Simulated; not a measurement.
Computed with DFT PBE, scalar-relativistic, plane waves, PAW. Cutoff 420 eV, Γ-centred 12×12×1 mesh (2-atom cell), Gaussian smearing of 0.02 eV, no spin polarisation.

Formation energies are uncorrected and refer to the elements' standard structures at the same level.

Question: Propose a candidate for a two-dimensional semiconductor made of Pb and Se, with a gap near 1.9 eV, a formation energy near −0.34 eV/atom and about 7.2 Å² per atom, in a cell of 2 atoms.

Answer: PbSe, layer group p3m1 (No. 69). The sheet is periodic along a and b; c holds vacuum. Pb at height 0.00 Å has 3 Se at 2.82 Å; Se at height 1.55 Å has 3 Pb at 2.82 Å.

```xyz
2
Lattice="4.0874 0.0000 0.0000 -2.0437 3.5398 0.0000 0.0000 0.0000 26.4102" Properties=species:S:1:pos:R:3 pbc="T T F"
Pb    0.0000    0.0000    7.2271
Se    2.0437    1.1799    8.7729
```

| Quantity | Value |
| --- | --- |
| Area per atom | 7.23 Å² |
| Thickness between the outermost nuclei | 1.55 Å |
| Formation energy | −0.338 eV/atom |
| Gap on the 12×12×1 mesh of the 2-atom cell | 1.86 eV |

It was reached by relaxing an invented guess, and it needn't be the stable form of this composition. Other answers may fit too; this one was computed.

Spin–orbit coupling, which can matter for Pb, is left out. Kohn–Sham gaps at this level usually fall short of measured ones. The missing spin–orbit coupling can work the other way here. The reference form of Se is held partly by dispersion forces, which this level lacks. A later test with randomly moved atoms came back to the same energy, though modes that don't fit the test's cell weren't probed.

Wall times with 2 atoms in the input, where recorded: PBE single point, 4.3 s; PBE cell relaxation (2 runs), 38 to 42 s each. They ran on one thread of Intel Xeon Platinum 8488C (Sapphire Rapids). Launch command: `dft run input.yaml --threads 1 --pin off --max-ram 2048MiB --backend cpu --events-out ev --progress --plain --runs-dir out`. This isn't a like-for-like benchmark. The hosts were shared, and the program was a development build.
